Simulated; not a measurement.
All numbers below come from an electronic-structure code, DFT PBE, scalar-relativistic, plane waves, PAW. Several structures of TiIn4 were relaxed, and the powder pattern of one of them was computed from 10° to 70° in 2θ (λ = 1.5406 Å; lines under 1 % are left out).

Cu Kα1 powder pattern (kinematic, no thermal factors).
```tsv
2θ (°)	relative intensity
13.72	2
19.44	5
27.63	90
30.97	12
31.09	19
36.93	100
39.48	48
41.98	13
42.07	32
46.74	13
51.00	5
51.08	4
57.06	13
59.06	16
60.88	1
61.14	8
62.80	41
64.55	9
68.37	13
69.93	7
```

Question: Which structure gives it?
A.

```cif
data_structure
_symmetry_space_group_name_H-M 'Im-3m'
_symmetry_Int_Tables_number 229
_cell_length_a 6.5361
_cell_length_b 6.5361
_cell_length_c 6.5361
_cell_angle_alpha 90.000
_cell_angle_beta 90.000
_cell_angle_gamma 90.000
_cell_volume 279.22
loop_
_atom_site_label
_atom_site_type_symbol
_atom_site_symmetry_multiplicity
_atom_site_Wyckoff_symbol
_atom_site_fract_x
_atom_site_fract_y
_atom_site_fract_z
_atom_site_occupancy
Ti1 Ti 2 a 0.00000 0.00000 0.00000 1
In1 In 8 c 0.25000 0.25000 0.25000 1
```

B.

```cif
data_structure
_symmetry_space_group_name_H-M 'I4/mmm'
_symmetry_Int_Tables_number 139
_cell_length_a 9.1232
_cell_length_b 9.1232
_cell_length_c 3.0290
_cell_angle_alpha 90.000
_cell_angle_beta 90.000
_cell_angle_gamma 90.000
_cell_volume 252.11
loop_
_atom_site_label
_atom_site_type_symbol
_atom_site_symmetry_multiplicity
_atom_site_Wyckoff_symbol
_atom_site_fract_x
_atom_site_fract_y
_atom_site_fract_z
_atom_site_occupancy
Ti1 Ti 2 b 0.00000 0.00000 0.50000 1
In1 In 8 i 0.22391 0.50000 0.50000 1
```

C.

```cif
data_structure
_symmetry_space_group_name_H-M 'Pm-3m'
_symmetry_Int_Tables_number 221
_cell_length_a 5.4419
_cell_length_b 5.4419
_cell_length_c 5.4419
_cell_angle_alpha 90.000
_cell_angle_beta 90.000
_cell_angle_gamma 90.000
_cell_volume 161.15
loop_
_atom_site_label
_atom_site_type_symbol
_atom_site_symmetry_multiplicity
_atom_site_Wyckoff_symbol
_atom_site_fract_x
_atom_site_fract_y
_atom_site_fract_z
_atom_site_occupancy
Ti1 Ti 1 b 0.50000 0.50000 0.50000 1
In1 In 3 c 0.00000 0.50000 0.50000 1
In2 In 1 a 0.00000 0.00000 0.00000 1
```

Answer: B. Its strongest line, at 2θ = 36.93°, has d = λ/(2 sin θ) = 2.432 Å and is the (2 1 1) reflection of the conventional I4/mmm cell with a = 9.123 Å, c = 3.029 Å. The others have their strongest lines at 38.9° (A); 28.4° (C).

The cells needn't be stable.
